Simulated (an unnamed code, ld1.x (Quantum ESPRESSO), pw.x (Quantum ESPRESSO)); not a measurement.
## Hf: does the TM potential hold in the solid?

- Element: Hf
- Generator: ld1.x (Quantum ESPRESSO) 7.5
- Type: norm-conserving Troullier–Martins (Kleinman–Bylander form)
- Functional: LDA (PW92)
- Relativity: scalar-relativistic
- Frozen core: [Xe] 4f14
- Valence charge: 4
- Reference configuration: 5d2 6s0.5 6p0 (charge +1.5)
- Partial waves: 6p (bound, empty): rc 2.65 bohr; 5d (bound): rc 2.50 bohr; 6s (bound): rc 2.55 bohr
- Local potential: the s channel
- Core correction: none

Atomic tests: cutoffs needed: 21 Ry and 30 Ry (the cutoffs (Ry, on a coarse ladder) from which the occupation-weighted sum of valence levels, in a spherical-Bessel basis at the reference potential, stays within 10 and 1 mRy of its value at 400 Ry); ghost test: no extra level below or beside the all-electron valence levels (p, d, s, f tested) (spherical-Bessel basis up to 400 Ry, 20 bohr box); largest excitation error: +190 meV (all-electron minus pseudo) for 5d1 6s0 6p0, out of 7 test configurations.

Crystal test: fcc Hf in pw.x 7.5, no spin, 13³ k-points, Fermi–Dirac smearing 0.01 Ry, cutoffs 40/160 Ry. The reference is all-electron LAPW (unnamed code) with the same functional, mesh and smearing; V0 and B0 come from Birch–Murnaghan fits to the pressures at five volumes. Errors are pseudo minus all-electron; Δ is the rms difference of the E(V) curves that follow from these fits, minima aligned, over ±6 % about the mean V0. Mesh and smearing are coarse, so the numbers serve the comparison and aren't converged zero-temperature values; the lattice is a test structure that the element need not adopt.

All-electron: a0 = 4.367 Å (V0 = 20.82 Å³/atom), B0 = 114.6 GPa.

Problem. How far does the potential miss the all-electron equation of state?

Solution. mean pressure error (GPa): -6.19. The pressure does not cross zero within the volumes sampled, so no fit is given. This is a poor potential for the solid.

```csv
V (Å³/atom),P all-electron (GPa),P pseudo (GPa)
19.718,6.82,-0.17
20.237,3.42,-3.13
20.756,0.36,-5.81
21.275,-2.39,-8.17
21.794,-4.85,-10.30
```

Problem. At the middle volume, how do free energy and pressure move when the wave cutoff is lowered (ecutrho kept at four times it)?

Solution.

```json
{"cutoff (Ry)": "18", "shift of F (meV/atom)": "+416.7", "shift of P (GPa)": "-11.73"}
{"cutoff (Ry)": "24", "shift of F (meV/atom)": "+28.2", "shift of P (GPa)": "-1.29"}
{"cutoff (Ry)": "32", "shift of F (meV/atom)": "+4.4", "shift of P (GPa)": "+0.11"}
```

The run at the middle volume (84 k-points, 7 iterations) took about 4.5 s on one core of a shared host (Intel(R) Xeon(R) Platinum 8375C CPU @ 2.90GHz, 128 threads, 992 GiB, load 61).
